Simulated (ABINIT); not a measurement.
# ZrS2 (P-6m2) in ABINIT: reference runs

How does ZrS2 come out in PBE? The cell is run as given.

Everything below comes from runs of ABINIT 10.8.3 (patched build). Logs are shortened: lines on timing, memory, paths and dates and some standing lists are left out, and cuts for length are marked. The log counts tension as positive stress, the text compression.

**1. The structure**

It takes space group P-6m2 (No. 187, hexagonal). Conventional cell: a = 3.530 Å, b = 3.530 Å, c = 6.545 Å, α = 90.00°, β = 90.00°, γ = 120.00°. Around Zr (site symmetry -6m2) lie 6 S at 2.58 Å. S (site symmetry 3m) has 3 Zr at 2.58 Å as nearest neighbours.

The cell was built by a generator and needn't be a form met in nature.

**2. Single point, PBE**

File run.abi:

```
pp_dirpath "./"
pseudos "Zr.GGA_PBE-JTH.xml, S.GGA_PBE-JTH.xml"

acell 3.53011 3.5301032234 6.54534 Angstrom
rprim
     1.0000000000     0.0000000000     0.0000000000
    -0.4999995434     0.8660256674     0.0000000000
     0.0000000000     0.0000000000     1.0000000000
ntypat 2
znucl 40 16
natom 3
typat 1 2 2
xred
     0.0000000000     0.0000000000     0.5000000000
     0.3333300000     0.6666700000     0.2591200000
     0.3333300000     0.6666700000     0.7408800000

ecut 20.0
pawecutdg 40.0
pawxcdev 0

kptopt 1
ngkpt 9 9 4
nshiftk 1
shiftk 0.0 0.0 0.0

ixc 11

nband 16
occopt 3
tsmear 0.05 eV

nstep 100
tolvrs 1.0e-9

iomode 3
prtwf 0
prteig 0
prtebands 0
prtden 1
prtvha 1
prtvclmb 1
prtpot 1
```

Potentials or basis: JTH PAW PBE v2.0.

Launch:

```sh
$ abinit run.abi > log 2>&1
```

run.abo:

```text
.Version 10.8.3 of ABINIT
 Symmetries : space group P-6 m 2 (#187); Bravais hP (primitive hexag.)
================================================================================
 Values of the parameters that define the memory need of the present run
     intxc =       0    ionmov =       0      iscf =      17    lmnmax =      18
     lnmax =       6     mgfft =      50  mpssoang =       3    mqgrid =    3522
     natom =       3  nloc_mem =       2    nspden =       1   nspinor =       1
    nsppol =       1      nsym =      12    n1xccc =       1    ntypat =       2
    occopt =       3   xclevel =       2
       mpw =        2054          nfft =       45000          nkpt =          36
 PAW method is used; the additional fine FFT grid is defined by:
   mgfftf=        72    nfftf =    115200
================================================================================
================================================================================

--------------------------------------------------------------------------------
------------- Echo of variables that govern the present computation ------------
--------------------------------------------------------------------------------
 -outvars: echo values of preprocessed input variables --------
            acell      6.6709394158E+00  6.6709394158E+00  1.2368900001E+01 Bohr
              amu      9.12240000E+01  3.20660000E+01
             ecut      2.00000000E+01 Hartree
              ixc          11
         kptrlatt        9    0    0      0    9    0      0    0    4
          kptrlen      4.94756000E+01
            natom           3
            nband          16
            ngfft          30      30      50
          ngfftdg          40      40      72
             nkpt          36
            nstep         100
             nsym          12
           ntypat           2
           occopt           3
        pawecutdg      4.00000000E+01 Hartree
         pawxcdev           0
        prtebands           0
           prteig           0
           prtpot           1
         prtvclmb           1
           prtvha           1
            prtwf           0
            rprim      1.0000000000E+00 -1.9260915191E-06  0.0000000000E+00
                      -4.9999833195E-01  8.6602636683E-01  0.0000000000E+00
                       0.0000000000E+00  0.0000000000E+00  1.0000000000E+00
          spgroup         187
           tolvrs      1.00000000E-09
           tsmear      1.83746611E-03 Hartree
            typat      1  2  2
           useylm           1
           xangst      0.0000000000E+00  0.0000000000E+00  3.2726700000E+00
                       3.9255853189E-06  2.0381094459E+00  1.6960285008E+00
[... 147 lines left out ...]
    2      0.00000392558532     2.03810944594648     1.69602850080000
    3      0.00000392558532     2.03810944594648     4.84931149920000

 cartesian forces (hartree/bohr) at end:
    1      0.00000000000000    -0.00000000000000    -0.00000000000000
    2     -0.00000000000000    -0.00000000000000     0.00034187373060
    3      0.00000000000000     0.00000000000000    -0.00034187373060
 frms,max,avg= 1.6116082E-04 3.4187373E-04   0.000E+00  0.000E+00  0.000E+00 h/b

 cartesian forces (eV/Angstrom) at end:
    1      0.00000000000000    -0.00000000000000    -0.00000000000000
    2     -0.00000000000000    -0.00000000000000     0.01757985405541
    3      0.00000000000000     0.00000000000000    -0.01757985405541
 frms,max,avg= 8.2872227E-03 1.7579854E-02   0.000E+00  0.000E+00  0.000E+00 e/A
 length scales=  6.670939415820  6.670939415820 12.368900000949 bohr
              =  3.530109111772  3.530109111772  6.545340000000 angstroms
 Fermi (or HOMO) energy (hartree) =   0.20979   Average Vxc (hartree)=  -0.34638
 Eigenvalues (hartree) for nkpt=  36  k points:
 kpt#   1, nband= 16, wtk=  0.00309, kpt=  0.0000  0.0000  0.0000 (reduced coord)
  -1.59738   -0.78996   -0.78605   -0.78605   -0.27352   -0.22185    0.02639    0.12680
   0.12680    0.16370    0.16370    0.20296    0.25855    0.32507    0.32510    0.32660
      occupation numbers for kpt#   1
   2.00000    2.00000    2.00000    2.00000    2.00000    2.00000    2.00000    2.00000
   2.00000    2.00000    2.00000    1.95269    0.00000    0.00000    0.00000    0.00000
 prteigrs : prtvol=0 or 1, do not print more k-points.

--- !EnergyTerms
iteration_state     : {dtset: 1, }
comment             : Components of total free energy in Hartree
kinetic             :  2.10361801545400E+01
hartree             :  2.02955028662350E+01
xc                  : -1.41807830716476E+01
Ewald energy        : -4.48828381613551E+01
psp_core            :  1.11111639612662E+00
local_psp           : -6.68262445223052E+01
PAW spherical_terms :  1.51398712001777E+01
internal            : -6.83071951382286E+01
'-kT*entropy'       : -1.00620064051708E-04
total_energy        : -6.83072957582927E+01
total_energy_eV     : -1.85873620829736E+03
...

--- !EnergyTermsDC
iteration_state     : {dtset: 1, }
comment             : '"Double-counting" decomposition of free energy'
band_energy         : -7.51052950031836E+00
Ewald energy        : -4.48828381613551E+01
psp_core            :  1.11111639612662E+00
xc_dc               : -1.91919108036819E+01
PAW spherical_terms :  2.16696361190064E+00
internal            : -6.83071984573281E+01
'-kT*entropy'       : -1.00620064051708E-04
total_energy_dc     : -6.83072990773921E+01
total_energy_dc_eV  : -1.85873629861466E+03
...

--- !EnergyTermsWithPAWCore
iteration_state     : {dtset: 1, }
comment             : 'Components of total free energy, including PAW core contributions'
Total energy        : -4.39734121819304E+03
Total energy DC     : -4.39734122151214E+03
Total energy (eV)   : -1.19657750343623E+05
Total energy DC (eV): -1.19657750433941E+05
...

 Cartesian components of stress tensor (hartree/bohr^3)
  sigma(1 1)= -7.82402357E-05  sigma(3 2)=  0.00000000E+00
  sigma(2 2)= -7.82402357E-05  sigma(3 1)=  0.00000000E+00
  sigma(3 3)= -6.93738668E-05  sigma(2 1)=  0.00000000E+00

-Cartesian components of stress tensor (GPa)         [Pressure=  2.2150E+00 GPa]
- sigma(1 1)= -2.30190721E+00  sigma(3 2)=  0.00000000E+00
- sigma(2 2)= -2.30190721E+00  sigma(3 1)=  0.00000000E+00
- sigma(3 3)= -2.04104963E+00  sigma(2 1)=  0.00000000E+00

== END DATASET(S) ==============================================================
================================================================================

 -outvars: echo values of variables after computation  --------
            acell      6.6709394158E+00  6.6709394158E+00  1.2368900001E+01 Bohr
           etotal     -6.8307299077E+01
            fcart      4.6249977696E-30 -1.1409286231E-29 -0.0000000000E+00
                      -3.7630866549E-29 -1.2501582459E-29  3.4187373060E-04
                       3.3005868780E-29  2.3910868690E-29 -3.4187373060E-04
            rprim      1.0000000000E+00 -1.9260915191E-06  0.0000000000E+00
                      -4.9999833195E-01  8.6602636683E-01  0.0000000000E+00
                       0.0000000000E+00  0.0000000000E+00  1.0000000000E+00
           strten     -7.8240235745E-05 -7.8240235745E-05 -6.9373866804E-05
                       0.0000000000E+00  0.0000000000E+00  0.0000000000E+00
           xangst      0.0000000000E+00  0.0000000000E+00  3.2726700000E+00
                       3.9255853189E-06  2.0381094459E+00  1.6960285008E+00
                       3.9255853189E-06  2.0381094459E+00  4.8493114992E+00
             xred      0.0000000000E+00  0.0000000000E+00  5.0000000000E-01
                       3.3333333333E-01  6.6666666667E-01  2.5912000000E-01
                       3.3333333333E-01  6.6666666667E-01  7.4088000000E-01
 Calculation completed.
```

It took 44 s on 1 thread of Arm Neoverse V1, shared host; peak memory 0.15 GiB.

Results:

```yaml
Free_energy: -1858.7363 eV
Pressure: 2.2 GPa
Largest_force: 0.018 eV/Å
Band_gap_on_the_k_mesh: 0.24 eV, indirect (least direct gap 0.60 eV)
Valence_electrons_inside_the_program's_atomic_spheres: Zr 8.97; S 3.60
```

Forces on the atoms (eV/Å):
```
Zr   0.000  0.000  0.000
S    0.000  0.000  0.018
S    0.000  0.000 -0.018
```

Levels at points of the mesh, in eV from the valence-band top:
```
           k point  band 9  band 10  band 11  band 12  band 13  band 14  band 15  band 16
(0.00, 0.00, 0.00)   -2.14    -1.14    -1.14    -0.07     1.44     3.25     3.25     3.29
(0.00, 0.00, 0.50)   -2.11    -1.79    -1.21    -1.21     2.29     3.21     3.22     3.41
```

Caveat: an odd mesh through Γ misses points on the zone boundary, where band edges often lie; this functional lacks dispersion, which binds the layers, so the pressure and a relaxed spacing across them are unreliable. A hybrid or GW would open this gap; PBE tends to underestimate it.
